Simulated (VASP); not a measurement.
**VASP inputs for InP (strained wurtzite)**

INCAR

```
NELM = 120
ISIF = 2
IBRION = -1
LELF = .TRUE.
PREC = Accurate
ENCUT = 520
NSW = 0
GGA = PE
SIGMA = 0.02
LCHARG = .TRUE.
LASPH = .TRUE.
NBANDS = 26
LWAVE = .FALSE.
ISMEAR = -1
EDIFF = 1E-7
LREAL = .FALSE.
```

KPOINTS

```
KPOINTS created by Atomic Simulation Environment
0
Gamma
12 12 4
0 0 0
```

KPOINTS_OPT

```
special points
6
Reciprocal
0.0000000000 0.0000000000 0.0000000000 1
0.5000000000 0.0000000000 0.0000000000 1
0.3333333333 0.3333333333 0.0000000000 1
0.0000000000 0.0000000000 0.5000000000 1
0.5000000000 0.0000000000 0.5000000000 1
0.3333333333 0.3333333333 0.5000000000 1
```

POSCAR

```
In P
 1.0000000000000000
     4.1702585896824109    0.0000000000288674    0.0000000000000000
    -2.0851292948662055    3.6115498790007994    0.0000000000000000
     0.0000000000000000    0.0000000000000000    6.9817772898000001
 In  P
   2   2
Cartesian
 -0.0000000000166669  2.4076999193434889  0.0116718115147256
  2.0851292948328721  1.2038499596861783  3.5025604564147264
 -0.0000000000166669  2.4076999193434889  2.6064946721602751
  2.0851292948328721  1.2038499596861783  6.0973833170602747
```

VASP ran with the recommended PBE PAW datasets (36 valence electrons in the cell).

Task: What does this run give?

Result: gap between bands v and c 0.47 eV; least direct gap 0.47 eV; pressure 0.3 GPa.

Band v is the last that the valence electrons fill when counted band by band, and c is the next. Levels in eV from the top of v:

| point | v−1 | v | c | c+1 |
| --- | --- | --- | --- | --- |
| Γ | 0.00 | 0.00 | 0.47 | 1.30 |
| M | -1.90 | -0.97 | 1.93 | 2.37 |
| K | -2.46 | -2.26 | 2.57 | 4.04 |
| A | -0.51 | -0.51 | 1.78 | 1.78 |
| L | -1.65 | -1.65 | 1.66 | 1.66 |
| H | -1.48 | -1.48 | 2.35 | 2.35 |

Cost: the PBE single point behind this (4 atoms in its input) took 2.1 min of wall time on one MPI rank of Intel Xeon Platinum 8488C. The command was `mpirun -np 1 vasp_std`. The host was shared with other jobs.
